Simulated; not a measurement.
## LiH: phonon entropy against temperature

Results calculated with an electronic-structure code, not measured. Harmonic vibrational free energy, entropy and heat capacity at constant volume, per atom, from the force constants of a q mesh, imaginary modes left out; plane waves with PAW datasets, Gamma-centred k mesh.

Structure of every row (space group F-43m, No. 216):
```
LiH
1.0
      0.0000     2.1439     2.1439
      2.1439     0.0000     2.1439
      2.1439     2.1439     0.0000
Li H
1 1
Direct
  0.00000 0.00000 0.00000
  0.25000 0.25000 0.25000
```

Settings of every row: functional PBE; dispersion none; spin none; wave cutoff 420 eV; k mesh 12x12x12; occupations fixed; smearing width 0 eV; pressure 0 GPa; phonon method linear response; q mesh 4x4x4.

Limits: phonon interpolation lacks quadrupole term; the cell comes from a prototype or a list of computed structures and needn't be the stable phase.

```
row  temperature (K)  phonon entropy (kB/atom)  phonon free energy (meV/atom)  phonon heat capacity (kB/atom)
  1              200                     0.738                          110.6                           1.125
  2              300                      1.29                          101.8                           1.611
  3              400                     1.807                           88.5                           1.984
  4              500                      2.28                           70.8                           2.248
  5              600                     2.707                           49.3                            2.43
  6              700                     3.092                           24.3                           2.558
  7              800                      3.44                           -3.9                           2.648
  8              900                         ?                              ?                               ?
  9             1000                     4.045                          -68.5                           2.764
```

Question: what phonon entropy should row 8 give?

Worked fit of phonon entropy. Entropy rises as the heat capacity times the change of ln T, so take t = ln(T / 300 K). The shown rows have t = -0.4055, 0, 0.2877, 0.5108, 0.6931, 0.8473, 0.9808, 1.204. Least squares give phonon entropy = 1.3028 + 1.63593 × t + 0.54393 × t² kB/atom; a straight line predicts inner rows, each left out in turn, worse (root mean square 0.11 against 0.014 kB/atom). The rows lie off it by 0.009, -0.013, -0.011, 0.000, 0.009, 0.013, 0.009, -0.016 (root mean square 0.011 kB/atom), a smooth pattern that one more power would take up: the form is only approximate. The slope at t = 0, 1.64 kB/atom, estimates the heat capacity at 300 K. The withheld row has t = 1.0986, so the fit gives 1.3028 + 1.63593 × (1.0986) + 0.54393 × (1.0986)² = 3.757 kB/atom.

The calculation gave 3.756 kB/atom. The fit lies 0.001 kB/atom (0.03 % of the column's range) above it, one unit of the last digit.

The other values of row 8: phonon free energy -34.9 meV/atom; phonon heat capacity 2.715 kB/atom.

The PBE phonon run behind this took 94 s of wall time on one thread of Arm Neoverse V2, with a peak memory of 0.65 GiB. Command: `dft run input.yaml --threads 1 --pin off --max-ram 2048MiB --backend cpu --events-out ev --progress --plain --runs-dir out`. The host was shared with other jobs. The program was a development build.
